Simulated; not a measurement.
Method: DFT PBE, scalar-relativistic, plane waves, PAW. Settings: cutoff 420 eV, Γ-centred meshes spaced at most about 0.3 Å⁻¹, and about 0.25 Å⁻¹ or finer for metals (2π included), Gaussian smearing. Spin is collinear.

Temperature and zero-point effects are left out.

Two relaxed structures of InMoSe3:

A. (parallel moments up to 0.7 μB)

```yaml
crystal:
  lattice:
    - [7.03353, 0.00000, 0.00000]
    - [-3.51676, 6.09122, 0.00000]
    - [0.00000, 0.00000, 5.96565]
  atoms:
    - { symbol: In, position: [0.33333, 0.66667, 0.75000] }
    - { symbol: In, position: [0.66667, 0.33333, 0.25000] }
    - { symbol: Mo, position: [0.00000, 0.00000, 0.00000] }
    - { symbol: Mo, position: [0.00000, 0.00000, 0.50000] }
    - { symbol: Se, position: [0.16973, 0.83027, 0.25000] }
    - { symbol: Se, position: [0.33947, 0.16973, 0.75000] }
    - { symbol: Se, position: [0.16973, 0.33947, 0.25000] }
    - { symbol: Se, position: [0.83027, 0.16973, 0.75000] }
    - { symbol: Se, position: [0.66053, 0.83027, 0.25000] }
    - { symbol: Se, position: [0.83027, 0.66053, 0.75000] }
```

B. (parallel moments up to 0.6 μB)

```yaml
crystal:
  lattice:
    - [4.78576, 0.00000, 0.00000]
    - [0.00000, 4.78576, 0.00000]
    - [0.00000, 0.00000, 6.22200]
  atoms:
    - { symbol: In, position: [0.00000, 0.00000, 0.19493] }
    - { symbol: Mo, position: [0.50000, 0.50000, 0.61904] }
    - { symbol: Se, position: [0.50000, 0.50000, 0.98554] }
    - { symbol: Se, position: [0.00000, 0.50000, 0.48420] }
    - { symbol: Se, position: [0.50000, 0.00000, 0.48420] }
```

Task: Which form is favoured at zero pressure, and by what margin per atom?

Result: A is lower, by 93 meV/atom. A has the hexagonal perovskite (2H) type, space group P6_3/mmc (No. 194), 25.6 Å³/atom and no gap on its mesh; B has space group P4mm (No. 99), 28.5 Å³/atom and no gap. Counting Se atoms around In and Mo (those within 1.25 times the shortest such distance or 1.15 times the sum of covalent radii, 1.27 where that leaves under three; a plus sign parts nearer from farther groups; the shortest distance is added where it exceeds 1.18 times the sum of covalent radii), A has In 12 from 3.5 Å, Mo 6 and B has In 4+4, Mo 1+4. Both come from invented guesses. The lowest form computed isn't among them: it has space group P-6m2 (No. 187), 27.4 Å³/atom and lies 194 meV/atom below the best shown.

Weakly bound directions are ill-defined at this level, which has no dispersion term (P4mm), and this can change margins and order among such cells. Another magnetic order may lie lower. Cells relaxed within their symmetry can be saddle points. Some candidate types were left out of the draw beforehand, so a known form may be missing.
